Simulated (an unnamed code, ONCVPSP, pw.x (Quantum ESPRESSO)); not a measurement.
# Pm: does the ONCV potential hold in the solid?

Pm, optimised norm-conserving Vanderbilt (ONCV), made with ONCVPSP 4.0.1.1 (patched build) (PBEsol, scalar-relativistic). Core [Kr] 4d10, reference 4f5 5s2 5p6 6s1 (charge +1). Waves: 5s+6s: rc 2.15 bohr, ncon 4, nbas 8, qcut 5.7 1/bohr, 2 projectors; 5p: rc 2.60 bohr, ncon 5, nbas 8, qcut 5.4 1/bohr, 2 projectors, debl 0.8 Ha; d scattering state at 0.02 Ha: rc 2.00 bohr, ncon 3, nbas 6, qcut 5.1 1/bohr, 2 projectors, debl 1.8 Ha; 4f: rc 1.45 bohr, ncon 4, nbas 8, qcut 11.3 1/bohr, 1 projector. Local part: polynomial inside 1.30 bohr (lpopt 1, dvloc0 6 Ha). Core correction: Teter function, fcfact 5.75, rcfact 1.55.

In the p channel the program set the typed energies aside and used -1.057, 0.250 Ha. In the d channel the program set the typed energies aside and used 0.050, 1.850 Ha.

Atomic tests: cutoffs needed: 56 Ha and 63 Ha (the cutoffs (Ha) at which the residual kinetic energy of the hardest occupied pseudo-wave falls to 1 and 0.1 mHa per electron); ghost test: no bound ghost flagged; GHOST(+) flagged for s at 141.2 eV; configuration tests: tests left out (the all-electron energies of this program are off by 10 to 40 meV for near-neutral 4f atoms).

Crystal test: bcc Pm in pw.x 7.5, no spin, 14³ k-points, Fermi–Dirac smearing 0.01 Ry, cutoffs 145/580 Ry. The reference is all-electron LAPW (unnamed code) with the same functional, mesh and smearing; V0 and B0 come from Birch–Murnaghan fits to the pressures at five volumes. Errors are pseudo minus all-electron; Δ is the rms difference of the E(V) curves that follow from these fits, minima aligned, over ±6 % about the mean V0. Mesh and smearing are coarse, so the numbers serve the comparison and aren't converged zero-temperature values; the lattice is a test structure that the element need not adopt. Spin polarisation and strong correlation are left out, which matters for this element.

All-electron: a0 = 3.321 Å (V0 = 18.32 Å³/atom), B0 = 44.1 GPa.

Task: How far does the potential miss the all-electron equation of state?

Result: mean pressure error (GPa): +0.62; a0 (Å): 3.338; a0 error (%): +0.52; B0 error (%): -10.4; Δ (meV/atom): 2.5. This is a poor potential for the solid. Atomic configuration tests: tests left out (the all-electron energies of this program are off by 10 to 40 meV for near-neutral 4f atoms).

| V (Å³/atom) | P all-electron (GPa) | P pseudo (GPa) |
| --- | --- | --- |
| 17.584 | 2.18 | 2.85 |
| 18.047 | 0.69 | 1.33 |
| 18.510 | -0.44 | 0.21 |
| 18.973 | -1.29 | -0.68 |
| 19.436 | -1.97 | -1.44 |

Task: At the middle volume, how do free energy and pressure move when the wave cutoff is lowered (ecutrho kept at four times it)?

Result:

| cutoff (Ry) | shift of F (meV/atom) | shift of P (GPa) |
| --- | --- | --- |
| 87 | +5980.9 | -341.57 |
| 116 | +60.0 | -9.16 |

The run at the middle volume (104 k-points, 12 iterations) took about 4.3 min on one core of a shared host (Neoverse-N1, 64 threads, 124 GiB, load 50).
